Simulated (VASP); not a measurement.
# Mg2ZnO3 (P-6m2) in VASP: notebook

Runs on Mg2ZnO3. Level: PBE. Tasks: relaxation of cell and atoms.

Everything below comes from runs of VASP 6.6.1. Logs are shortened: lines on timing, memory, paths and dates and some standing lists are left out, and cuts for length are marked.

### 1 Starting point

The structure is hexagonal, space group P-6m2 (No. 187). The conventional cell has a = 3.504 Å, b = 3.504 Å, c = 7.546 Å, α = 90.00°, β = 90.00°, γ = 120.00°. Around Mg (site symmetry 3m) lie 9 O at 2.73 to 2.81 Å and 3 Zn at 2.73 Å. Zn (site symmetry -6m2) has 3 O at 2.02 Å as nearest neighbours. O (site symmetry -6m2) is surrounded by 3 O at 2.02 Å. O (site symmetry -6m2) is surrounded by 3 Zn at 2.02 Å. O (site symmetry -6m2) has 3 O at 2.02 Å as nearest neighbours.

The cell was built by a generator and needn't be a form met in nature.

### 2 Relaxation of cell and atoms, PBE

INCAR reads:

```
SYSTEM = Mg2ZnO3
PREC     = Normal         ! precision mode
ENCUT    = 520            ! plane-wave cutoff, eV
EDIFF    = 1E-4           ! SCF threshold, eV
ISMEAR   = 0              ! smearing method
SIGMA    = 0.15           ! smearing width, eV
LREAL    = .False.        ! projectors in reciprocal space
LASPH    = .True.         ! aspherical terms in the spheres
NELM     = 60             ! most SCF steps
ALGO     = Fast           ! electronic algorithm
ISIF     = 3              ! what is computed and relaxed
LWAVE    = .False.        ! write WAVECAR
LCHARG   = .False.        ! write CHGCAR
GGA      = PE             ! functional
IBRION   = 2              ! ionic algorithm
NSW      = 24             ! ionic steps
EDIFFG   = -0.08          ! ionic threshold
```

KPOINTS reads:

```
regular mesh
0
Gamma
  5 5 2
  0 0 0
```

POSCAR reads:

```
Mg2ZnO3
1.0
    3.5044949500      0.0000000000      0.0000000000
   -1.7522474700      3.0349816500      0.0000000000
    0.0000000000      0.0000000000      7.5460821700
Mg Zn O
2 1 3
Direct
    0.3333333300      0.6666666700      0.2422890100
    0.3333333300      0.6666666700      0.7577109900
    0.0000000000      0.0000000000      0.0000000000
    0.0000000000      0.0000000000      0.5000000000
    0.6666666700      0.3333333300      0.0000000000
    0.6666666700      0.3333333300      0.5000000000
```

Potentials or basis: VASP PAW PBE potentials, release 64 (Mg, Zn, O).

On the command line:

```
$ cat potpaw_PBE.64/Mg/POTCAR potpaw_PBE.64/Zn/POTCAR potpaw_PBE.64/O/POTCAR > POTCAR
$ mpirun -np 1 vasp_std > vasp.out
```

OUTCAR:

```text
SYSTEM = Mg2ZnO3
   PREC = Normal
   ENCUT = 520
   EDIFF = 1E-4
   ISMEAR = 0
   LREAL = .False.
   LASPH = .True.
   NELM = 60
   ISIF = 3
   GGA = PE
   IBRION = 2
   NSW = 24
   EDIFFG = -0.08

 ion  position               nearest neighbor table
   1  0.333  0.667  0.242-   5 2.73   3 2.73   5 2.73   3 2.73   3 2.73   5 2.73   6 2.81   4 2.81
                             6 2.81   4 2.81   4 2.81   6 2.81   2 3.66
   2  0.333  0.667  0.758-   5 2.73   3 2.73   5 2.73   3 2.73   3 2.73   5 2.73   6 2.81   4 2.81
                             6 2.81   4 2.81   4 2.81   6 2.81   1 3.66
   3  0.000  0.000  0.000-   5 2.02   5 2.02   5 2.02   1 2.73   2 2.73   1 2.73   2 2.73   1 2.73
                             2 2.73
   4  0.000  0.000  0.500-   1 2.81   2 2.81   1 2.81   2 2.81   1 2.81   2 2.81
   5  0.667  0.333  0.000-   3 2.02   3 2.02   3 2.02   2 2.73   1 2.73   2 2.73   1 2.73   1 2.73
                             2 2.73
   6  0.667  0.333  0.500-   1 2.81   2 2.81   1 2.81   2 2.81   1 2.81   2 2.81

  LATTYP: Found a hexagonal cell.
 ALAT       =     3.5044949500
 C/A-ratio  =     2.1532581093

  Lattice vectors:

 A1 = (   3.5044949500,   0.0000000000,   0.0000000000)
 A2 = (  -1.7522474700,   3.0349816500,   0.0000000000)
 A3 = (   0.0000000000,   0.0000000000,   7.5460821700)

Analysis of symmetry for initial positions (statically):
=====================================================================
 Subroutine PRICEL returns:
 Original cell was already a primitive cell.

 Routine SETGRP: Setting up the symmetry group for a
 hexagonal supercell.

 Subroutine GETGRP returns: Found 12 space group operations
 (whereof 12 operations were pure point group operations)
 out of a pool of 24 trial point group operations.

The static configuration has the point symmetry D_3h.

Analysis of symmetry for dynamics (positions and initial velocities):
=====================================================================
 Subroutine PRICEL returns:
 Original cell was already a primitive cell.

 Routine SETGRP: Setting up the symmetry group for a
 hexagonal supercell.

 Subroutine GETGRP returns: Found 12 space group operations
 (whereof 12 operations were pure point group operations)
 out of a pool of 24 trial point group operations.

The dynamic configuration has the point symmetry D_3h.

 Subroutine INISYM returns: Found 12 space group operations
 (whereof 12 operations are pure point group operations),
 and found     1 'primitive' translations

----------------------------------------------------------------------------------------

                                     Primitive cell

  volume of cell :      80.2607

  direct lattice vectors                    reciprocal lattice vectors
     3.504494950  0.000000000  0.000000000     0.285347822  0.164745641  0.000000000
    -1.752247470  3.034981650  0.000000000     0.000000000  0.329491284  0.000000000
     0.000000000  0.000000000  7.546082170     0.000000000  0.000000000  0.132519098

  length of vectors
     3.504494950  3.504494944  7.546082170     0.329491283  0.329491284  0.132519098

  position of ions in fractional coordinates (direct lattice)
     0.333333330  0.666666670  0.242289010
     0.333333330  0.666666670  0.757710990
     0.000000000  0.000000000  0.000000000
     0.000000000  0.000000000  0.500000000
     0.666666670  0.333333330  0.000000000
     0.666666670  0.333333330  0.500000000

  ion indices of the primitive-cell ions
   primitive index   ion index
                 1           1
                 2           2
                 3           3
                 4           4
                 5           5
                 6           6

----------------------------------------------------------------------------------------

 KPOINTS: regular mesh

Automatic generation of k-mesh.
 Grid dimensions read from file:
 generate k-points for:    5    5    2

 Generating k-lattice:

  Cartesian coordinates                     Fractional coordinates (reciprocal lattice)
     0.057069564  0.032949128  0.000000000     0.200000000  0.000000000  0.000000000
     0.000000000  0.065898257  0.000000000     0.000000000  0.200000000  0.000000000
     0.000000000  0.000000000  0.066259549     0.000000000  0.000000000  0.500000000

  Length of vectors
     0.065898257  0.065898257  0.066259549

  Shift w.r.t. Gamma in fractional coordinates (k-lattice)
     0.000000000  0.000000000  0.000000000

 Subroutine IBZKPT returns following result:
 ===========================================

 Found     10 irreducible k-points:

 Following reciprocal coordinates:
            Coordinates               Weight
  0.000000  0.000000  0.000000      1.000000
  0.200000  0.000000  0.000000      6.000000
  0.400000 -0.000000  0.000000      6.000000
  0.200000  0.200000  0.000000      6.000000
  0.400000  0.200000  0.000000      6.000000
  0.000000  0.000000  0.500000      1.000000
  0.200000  0.000000  0.500000      6.000000
  0.400000 -0.000000  0.500000      6.000000
  0.200000  0.200000  0.500000      6.000000
  0.400000  0.200000  0.500000      6.000000
   k-points           NKPTS =     10   k-points in BZ     NKDIM =     10   number of bands    NBANDS=     21
   number of dos      NEDOS =    301   number of ions     NIONS =      6
   total plane-waves  NPLWV =  16800
   dimension x,y,z NGX =    20 NGY =   20 NGZ =   42
   dimension x,y,z NGXF=    40 NGYF=   40 NGZF=   84
   ions per type =               2   1   3
   NGX,Y,Z   is equivalent  to a cutoff of   9.49,  9.49,  9.25 a.u.
   NGXF,Y,Z  is equivalent  to a cutoff of  18.98, 18.98, 18.51 a.u.
 SYSTEM =  Mg2ZnO3
   PREC   = normal    normal or accurate (medium, high low for compatibility)
   ISTART =      0    job   : 0-new  1-cont  2-samecut
   ICHARG =      2    charge: 1-file 2-atom 10-const
   ISPIN  =      1    spin polarized calculation?
   LNONCOLLINEAR =      F non collinear calculations
   LSORBIT =      F    spin-orbit coupling
   LASPH  =      T    aspherical Exc in radial PAW
   ENCUT  =  520.0 eV  38.22 Ry    6.18 a.u.   6.52  6.52 14.03*2*pi/ulx,y,z
   NELM   =     60;   NELMIN=  2; NELMDL= -5     # of ELM steps
   EDIFF  = 0.1E-03   stopping-criterion for ELM
   LREAL  =      F    real-space projection
   EDIFFG = -.8E-01   stopping-criterion for IOM
   NSW    =     24    number of steps for IOM
   IBRION =      2    ionic relax: 0-MD 1-quasi-New 2-CG
   NFREE  =      1    steps in history (QN), initial steepest desc. (CG)
   ISIF   =      3    stress and relaxation
   ISYM   =      2    0-nonsym 1-usesym 2-fastsym
   POTIM  = 0.5000    time-step for ionic-motion
   TEBEG  =    0.0;   TEEND  =   0.0 temperature during run
   PSTRESS=    0.0 pullay stress
   NELECT =      34.0000    total number of electrons
   NUPDOWN=      -1.0000    fix difference up-down
   EMIN   =  10.00;   EMAX   =-10.00  energy-range for DOS
   EFERMI =   0.00;   METHOD = LEGACY
   ISMEAR =     0;   SIGMA  =   0.15  broadening in eV -4-tet -1-fermi 0-gaus
   EFERMI_NEDOS =   21; number of points for ismear=-14 and -15
   IALGO  =     68    algorithm
   IMIX   =      4    mixing-type and parameters
     AMIX     =   0.40;   BMIX     =  1.00
     AMIX_MAG =   1.60;   BMIX_MAG =  1.00
  volume/ion in A,a.u.               =      13.38        90.27
  Fermi-wavevector in a.u.,A,eV,Ry     =   1.229514  2.323444 20.567989  1.511705
  Thomas-Fermi vector in A             =   2.364398
   LORBIT       =      0    0 simple, 1 ext, 2 COOP (PROOUT), +10 PAW based schemes
   GGA     = PE    functional components
   LHFCALC =     F    Hartree Fock is set to
   AEXX    =    0.0000 exact exchange contribution
   IVDW    =     0    specifies the selected vdW correction
   LEPSILON=     F    determine dielectric tensor
   LRPA    =     F    only Hartree local field effects (RPA)
 conjugate gradient relaxation of ions
 non-spin polarized calculation
 RMM-DIIS sequential band-by-band and
 Gauss-broadening in eV      SIGMA  =   0.15
  energy-cutoff  :      520.00
  volume of cell :       80.26
 maximum number of plane-waves:      2177
   NGX = 13   NGY = 13   NGZ = 29

--------------------------------------- Ionic step        1  -------------------------------------------

 number of electron      33.9999988 magnetization

 Free energy of the ion-electron system (eV)
  ---------------------------------------------------
  ext. energy  EPLUGINS =         0.00000000
  ---------------------------------------------------
  free energy    TOTEN  =       -19.83781179 eV

  energy without entropy =      -19.78993948  energy(sigma->0) =      -19.81387563

------------------------ aborting loop because EDIFF is reached ----------------------------------------

  FORCE on cell =-STRESS in cart. coord.  units (eV):
  Direction    XX          YY          ZZ          XY          YZ          ZX
  --------------------------------------------------------------------------------------
  -------------------------------------------------------------------------------------
  Total        3.7202227      3.7202226     -5.2999538      0.0000000      0.0000000      0.0000000
  in kB       74.2636819     74.2636817   -105.7985292      0.0000001      0.0000000      0.0000000
  external PRESSURE =      14.2429448 kB  Pullay stress =       0.0000000 kB
[... 101 lines left out ...]
  FREE ENERGIE OF THE ION-ELECTRON SYSTEM (eV)
  ---------------------------------------------------
  free  energy   TOTEN  =       -21.8590477337 eV

  energy  without entropy=      -21.8120931670  energy(sigma->0) =      -21.83557045

 E-fermi :   2.9467     XC(G=0):  -9.8547

 val. band max:        2.8847429954   @ k =   0.4000  -0.0000   0.5000
 cond. band min:       2.9551762947   @ k =   0.2000   0.2000   0.5000
 fundamental gap:      0.0704332993
 Fermi energy:         2.9467068061

 k-point     1 :       0.0000    0.0000    0.0000
  band No.  band energies     occupation
      1     -15.8115      2.00000
      2     -15.4474      2.00000
      3     -12.5451      2.00000
      4      -4.7977      2.00000
      5      -4.7977      2.00000
      6      -4.4750      2.00000
[... 229 lines left out ...]
     20       4.6703      0.00000
     21       5.8685      0.00000

[... ionic steps 4 to 13 ...]

--------------------------------------- Ionic step       14  -------------------------------------------

 number of electron      34.0000089 magnetization

------------------------ aborting loop because EDIFF is reached ----------------------------------------
[... 75 lines left out ...]
--------------------------------------- Ionic step       16  -------------------------------------------

 number of electron      34.0000047 magnetization

 Free energy of the ion-electron system (eV)
  ---------------------------------------------------
  ext. energy  EPLUGINS =         0.00000000
  ---------------------------------------------------
  free energy    TOTEN  =       -22.91827581 eV

  energy without entropy =      -22.86948776  energy(sigma->0) =      -22.89388178

 E-fermi :   4.1106     XC(G=0): -10.1978

 val. band max:        3.9873349584   @ k =   0.0000   0.0000   0.5000
 cond. band min:       4.1454425365   @ k =   0.4000  -0.0000   0.0000
 fundamental gap:      0.1581075781
 Fermi energy:         4.1106298346

 k-point     1 :       0.0000    0.0000    0.0000
  band No.  band energies     occupation
      1     -16.0884      2.00000
      2     -15.3285      2.00000
      3     -11.5383      2.00000
      4      -4.3036      2.00000
      5      -4.3036      2.00000
      6      -3.7410      2.00000
[... 262 lines left out ...]
  FREE ENERGIE OF THE ION-ELECTRON SYSTEM (eV)
  ---------------------------------------------------
  free  energy   TOTEN  =       -22.9182758124 eV

  energy  without entropy=      -22.8694877561  energy(sigma->0) =      -22.89388178

 reached required accuracy - stopping structural energy minimisation
```

It took 2.3 min on 1 thread of Intel Xeon Platinum 8259CL at 2.50GHz (Skylake/Cascade Lake), shared host; peak memory 0.15 GiB.

What came out:

- Free energy: -22.9183 eV
- Relaxed volume: 12.64 Å³/atom
- Relaxed cell: a = 3.593 Å, b = 3.593 Å, c = 6.781 Å, α = 90.00°, β = 90.00°, γ = 120.00°
- Space group after relaxing (to 0.05 Å): P-6m2 (No. 187)
- Energy gained by relaxing: 513.4 meV/atom
- Ionic steps: 16
- Pressure after relaxing: 0.0 GPa
- Largest force after relaxing: 0.003 eV/Å
- Band gap on the k mesh: none (metal or under the smearing width)

Forces on the atoms (eV/Å):
```
Mg   0.000  0.000 -0.003
Mg   0.000  0.000  0.003
Zn   0.000  0.000  0.000
O    0.000  0.000  0.000
O    0.000  0.000  0.000
O    0.000  0.000  0.000
```

The path:
| step | energy change (eV) | largest force (eV/Å) | pressure (GPa) | volume (Å³) |
| --- | --- | --- | --- | --- |
| 1 | 0.0000 | 2.8807 | 1.42 | 80.26 |
| 2 | -1.1616 | 2.6831 | -4.15 | 81.51 |
| 3 | -2.0212 | 1.5404 | -12.47 | 83.47 |
| 4 | -2.3001 | 1.8738 | -9.58 | 82.79 |
| 5 | -2.4595 | 0.4248 | -11.85 | 83.28 |
| 6 | -2.4828 | 0.9914 | -11.59 | 83.14 |
| 7 | -2.8233 | 1.3122 | -2.04 | 73.19 |
| 8 | -2.8779 | 0.4321 | -5.01 | 75.65 |
| 9 | -3.0311 | 0.3446 | 1.14 | 72.11 |
| 10 | -3.0321 | 0.2935 | 0.64 | 72.37 |
| 11 | -3.0438 | 0.2408 | 0.50 | 72.70 |
| 12 | -3.0678 | 0.0835 | 0.42 | 73.66 |
| 13 | -3.0732 | 0.2865 | 1.05 | 75.52 |
| 14 | -3.0769 | 0.1783 | 0.60 | 74.97 |
| 15 | -3.0783 | 0.1280 | -0.69 | 76.47 |
| 16 | -3.0805 | 0.0033 | -0.02 | 75.83 |

Final structure:
```cif
data_structure
_symmetry_space_group_name_H-M 'P 1'
_symmetry_Int_Tables_number 1
_cell_length_a 3.5933
_cell_length_b 3.5933
_cell_length_c 6.7813
_cell_angle_alpha 90.000
_cell_angle_beta 90.000
_cell_angle_gamma 120.000
_cell_volume 75.83
loop_
_atom_site_label
_atom_site_type_symbol
_atom_site_fract_x
_atom_site_fract_y
_atom_site_fract_z
_atom_site_occupancy
Mg1 Mg 0.33333 0.66667 0.32306 1
Mg2 Mg 0.33333 0.66667 0.67694 1
Zn1 Zn 0.00000 0.00000 0.00000 1
O1 O 0.00000 0.00000 0.50000 1
O2 O 0.66667 0.33333 0.00000 1
O3 O 0.66667 0.33333 0.50000 1
```

Levels at points of the mesh, in eV from the Fermi level:
| k point | band 13 | band 14 | band 15 | band 16 | band 17 | band 18 | band 19 | band 20 | band 21 |
| --- | --- | --- | --- | --- | --- | --- | --- | --- | --- |
| (0.00, 0.00, 0.00) | -4.02 | -3.47 | -3.47 | -1.70 | -1.70 | -1.59 | 1.41 | 2.29 | 6.62 |
| (0.00, 0.00, 0.50) | -3.48 | -3.48 | -2.86 | -1.70 | -1.70 | -1.58 | -0.12 | 4.06 | 5.53 |

Caveat: the k mesh is coarse (spacing up to 0.42 Å⁻¹), so the values aren't converged; the relaxation stopped at a loose force limit of 0.08 eV/Å, so its end isn't a converged minimum.

[end of part 1 of 3]
